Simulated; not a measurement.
## Notes on MgAu

```xyz
2
Lattice="3.2685 -0.0126 0.0113 -0.0126 3.2863 0.0098 0.0113 0.0098 3.3146" Properties=species:S:1:pos:R:3 pbc="T T T"
Au    1.7103    1.5743    1.8257
Mg   -0.0052    3.2539    0.0344
```

The numbers come from plane-wave PAW DFT: r2SCAN, no spin polarisation, 500 eV, 6×6×5 (shifted by 0.5, 0.5, 0.5 steps) k points, fermi-dirac occupations (width 0.1 eV). Nothing was relaxed.

**Question.** What is the formation energy?

**Answer.** -0.60 eV an atom against the elements' usual phases (free molecules for gases, crystals otherwise, with no correction for O₂ or N₂), so it is bound against them; other compounds may still compete. Relaxing would lower it.

**Question.** What do density and ELF say about some of the short contacts?

**Answer.** Au–Mg at 2.72 Å: least valence density 0.17 e/Å³ and ELF 0.08 there. These are pseudo-fields; inside the PAW spheres they differ from the all-electron ones.

**Question.** Metal or insulator?

**Answer.** It is a metal, with about 0.59 states/eV a cell as the mean within 0.25 eV of the Fermi level.

**Question.** Is the cell too large or too small?

**Answer.** The pressure is -1.1 GPa (compression positive), so with the atoms held at these fractions the cell would first shrink. The principal stresses -3.8, 0.0, 0.4 GPa differ, so its shape would change too.

Origin: a cell with some sites substituted, so it need not be a known compound. Caveats: the k mesh is coarse if the cell is a metal.

The run behind this (2 atoms in its input) took 24 s (wall time) on 2 threads (processor not recorded). The program was a development build.
